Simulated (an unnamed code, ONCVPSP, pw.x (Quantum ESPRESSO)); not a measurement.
## pw.x on fcc F: one setting changed

Potential: optimised norm-conserving Vanderbilt (ONCV), ONCVPSP 4.0.1, PBE; core [He], reference 2s2 2p4.5; waves: 2s: rc 0.70 bohr, ncon 3, nbas 7, qcut 11.5 1/bohr, 2 projectors, debl 1.6 Ha; 2p: rc 1.20 bohr, ncon 4, nbas 8, qcut 11.5 1/bohr, 1 projector; local part: polynomial inside 0.45 bohr (lpopt 5, dvloc0 -1 Ha); core correction: Teter function, fcfact 3.75, rcfact 1.8.

The reference run (k-mesh 16³, cutoffs 165/660 Ry, Fermi–Dirac 0.01 Ry, mixing_beta 0.4, conv_thr 1e-9, no spin) gives 0.03 GPa at 10.423 Å³/atom, where all-electron LAPW gives 0.02 GPa. This run, with its own iteration cap, changes smearing to fermi, a wrong or extreme entry chosen on purpose.

```
&control
  calculation='scf', prefix='x', pseudo_dir='./', outdir='./tmp', tstress=.true., disk_io='none'
/
&system
  ibrav=0, nat=1, ntyp=1, ecutwfc=165, ecutrho=660, nbnd=11,
  occupations='smearing', smearing='fermi', degauss=0.01
/
&electrons
  conv_thr=1e-09, mixing_beta=0.4, electron_maxstep=70
/
ATOMIC_SPECIES
F 1.0 F.UPF
CELL_PARAMETERS angstrom
  0.00000000 1.73375442 1.73375442
  1.73375442 0.00000000 1.73375442
  1.73375442 1.73375442 0.00000000
ATOMIC_POSITIONS crystal
F 0.0000 0.0000 0.0000
K_POINTS automatic
16 16 16 0 0 0
```

```bash
pw.x < F.scf.in > F.scf.out
```

**Question.** How does the run end?

**Answer.** It stops with "set_occupations: smearing fermi unknown".

```
Error in routine  set_occupations (1):
      smearing fermi unknown
```

The run took about 0.5 s on one core of a shared server CPU.

Quantum ESPRESSO was version 7.5.
